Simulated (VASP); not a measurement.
Here is a VASP 6.6.1 calculation.

File INCAR:

```
  PREC = Accurate
  ENCUT = 520
  EDIFF = 1E-7
  ISMEAR = -1
  SIGMA = 0.05
  LREAL = F
  LASPH = T
  NELM = 60
  ALGO = Normal
  ISIF = 2
  LWAVE = F
  LCHARG = F
  GGA = CA
  NBANDS = 16
```

File KPOINTS:

```
regular mesh
0
Gamma
  8 8 5
```

POSCAR

```
HgS
1.0
    3.6461656500      0.0000000000      0.0000000000
   -1.8230828300      3.1576720800      0.0000000000
    0.0000000000      0.0000000000      5.8649832200
Hg S
1 1
Direct
    0.3333333300      0.6666666700      0.0000000000
    0.6666666700      0.3333333300      0.5000000000
```

The input KPOINTS_OPT:

```
path GMKGALHA,LM,KH
10
line-mode
reciprocal
 0.0000000000  0.0000000000  0.0000000000  G
 0.5000000000  0.0000000000  0.0000000000  M

 0.5000000000  0.0000000000  0.0000000000  M
 0.3333333333  0.3333333333  0.0000000000  K

 0.3333333333  0.3333333333  0.0000000000  K
 0.0000000000  0.0000000000  0.0000000000  G

 0.0000000000  0.0000000000  0.0000000000  G
 0.0000000000  0.0000000000  0.5000000000  A

 0.0000000000  0.0000000000  0.5000000000  A
 0.5000000000  0.0000000000  0.5000000000  L

 0.5000000000  0.0000000000  0.5000000000  L
 0.3333333333  0.3333333333  0.5000000000  H

 0.3333333333  0.3333333333  0.5000000000  H
 0.0000000000  0.0000000000  0.5000000000  A

 0.5000000000  0.0000000000  0.5000000000  L
 0.5000000000  0.0000000000  0.0000000000  M

 0.3333333333  0.3333333333  0.0000000000  K
 0.3333333333  0.3333333333  0.5000000000  H
```

Potentials or basis: VASP PAW LDA potentials, release 64 (Hg, S).

Command:

```console
$ cat potpaw_LDA.64/Hg/POTCAR potpaw_LDA.64/S/POTCAR > POTCAR
$ mpirun -np 1 vasp_std > vasp.out
```

**Question.** What does it give for the pressure?

**Answer.** -9.2 GPa.

**Question.** What does it give for the band gap along the path?

**Answer.** None (metal or under the smearing width).

Levels at the corners of the path, in eV from the Fermi level:
| point | band 6 | band 7 | band 8 | band 9 | band 10 | band 11 | band 12 | band 13 |
| --- | --- | --- | --- | --- | --- | --- | --- | --- |
| Γ | -4.89 | -3.51 | -1.92 | 0.64 | 0.64 | 6.07 | 7.84 | 10.50 |
| M | -4.75 | -2.49 | -0.60 | -0.08 | 0.00 | 2.03 | 5.14 | 8.06 |
| M | -4.75 | -2.49 | -0.60 | -0.08 | 0.00 | 2.03 | 5.14 | 8.06 |
| K | -4.98 | -1.93 | -1.51 | -0.43 | 0.56 | 3.65 | 4.00 | 5.61 |
| K | -4.98 | -1.93 | -1.51 | -0.43 | 0.56 | 3.65 | 4.00 | 5.61 |
| Γ | -4.89 | -3.51 | -1.92 | 0.64 | 0.64 | 6.07 | 7.84 | 10.50 |
| Γ | -4.89 | -3.51 | -1.92 | 0.64 | 0.64 | 6.07 | 7.84 | 10.50 |
| A | -4.89 | -4.48 | 0.30 | 0.65 | 0.65 | 3.46 | 8.54 | 11.26 |
| A | -4.89 | -4.48 | 0.30 | 0.65 | 0.65 | 3.46 | 8.54 | 11.26 |
| L | -4.75 | -2.22 | -1.49 | -0.41 | 0.07 | 2.91 | 6.35 | 7.94 |
| L | -4.75 | -2.22 | -1.49 | -0.41 | 0.07 | 2.91 | 6.35 | 7.94 |
| H | -4.93 | -1.58 | -1.33 | -0.86 | -0.42 | 3.33 | 4.78 | 7.37 |
| H | -4.93 | -1.58 | -1.33 | -0.86 | -0.42 | 3.33 | 4.78 | 7.37 |
| A | -4.89 | -4.48 | 0.30 | 0.65 | 0.65 | 3.46 | 8.54 | 11.26 |
| L | -4.75 | -2.22 | -1.49 | -0.41 | 0.07 | 2.91 | 6.35 | 7.94 |
| M | -4.75 | -2.49 | -0.60 | -0.08 | 0.00 | 2.03 | 5.14 | 8.06 |
| K | -4.98 | -1.93 | -1.51 | -0.43 | 0.56 | 3.65 | 4.00 | 5.61 |
| H | -4.93 | -1.58 | -1.33 | -0.86 | -0.42 | 3.33 | 4.78 | 7.37 |

Caveat: spin-orbit coupling is left out, which moves the levels of the heavy elements.

Run time: the LDA band structure behind this (2 atoms in its input) took 58 s of wall time on one MPI rank of Intel Xeon Platinum 8488C (Sapphire Rapids). The host was shared with other jobs, which can slow a run.
